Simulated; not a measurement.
Method: DFT PBE, scalar-relativistic, plane waves, PAW. Settings: cutoff 420 eV, Γ-centred meshes spaced at most about 0.3 Å⁻¹, and about 0.25 Å⁻¹ or finer for metals (2π included), Gaussian smearing. No spin polarisation.

All energies are static (0 K, no zero-point motion).

Two relaxed structures of Mg₃ZrN₃:

A. Space group P4mm (No. 99), tetragonal, a = 4.234 Å, c = 5.212 Å. Mg on a site of symmetry 4mm has 5 N at 2.15–2.21 Å, 4 Zr at 2.99 Å and 1 N at 3.01 Å; Mg on a site of symmetry 2mm is surrounded by 3 N at 2.12–2.18 Å, 4 Mg at 2.99 Å, 1 N at 3.10 Å, 4 Mg at 3.28–3.44 Å and 4 Zr at 3.29–3.42 Å; Zr has 4 N at 2.16 Å, 4 Mg at 2.99 Å and 8 Mg at 3.29–3.42 Å; N on a site of symmetry 2mm has 3 Mg at 2.12–2.15 Å and 2 Zr at 2.16 Å; around N on a site of symmetry 4mm lie 5 Mg at 2.18–2.21 Å.

B. Space group Immm (No. 71), orthorhombic, a = 4.459 Å, b = 4.489 Å, c = 8.867 Å. Around Mg on a site of symmetry mm2 lie 1 N at 2.09 Å, 4 N at 2.24 Å, 8 Mg at 3.06–3.24 Å and 4 Zr at 3.07–3.23 Å; Mg on a site of symmetry mmm has 4 N at 2.23–2.30 Å, 4 Mg at 3.06 Å and 4 Zr at 3.16 Å; around Zr lie 4 N at 2.14–2.24 Å and 12 Mg at 3.07–3.23 Å; N on a site of symmetry mm2 is surrounded by 1 Zr at 2.14 Å and 5 Mg at 2.24–2.30 Å; N on a site of symmetry mmm is surrounded by 2 Mg at 2.09 Å, 2 Mg at 2.23 Å and 2 Zr at 2.24 Å.

Task: Which form is favoured at zero pressure, and by what margin per atom?

Result: B is lower, by 69 meV/atom. A has space group P4mm (No. 99), 13.3 Å³/atom and no gap on its mesh; B has space group Immm (No. 71), 12.7 Å³/atom and no gap. Counting N atoms around Mg and Zr (those within 1.25 times the shortest such distance or 1.15 times the sum of covalent radii; a slash parts the counts of unlike sites), A has Mg 3/5, Zr 4 and B has Mg 4/5, Zr 4. The denser one is the lower, and pressure would at first widen the difference. Both come from invented guesses. The lowest form computed isn't among them: it has space group Pm-3m (No. 221), 12.7 Å³/atom and lies 170 meV/atom below the best shown.

A magnetic state wasn't ruled out in cells without spin, among them P4mm, Immm. Cells relaxed within their symmetry can be saddle points. Some types were kept out of the candidates beforehand, so the set may lack a known form.
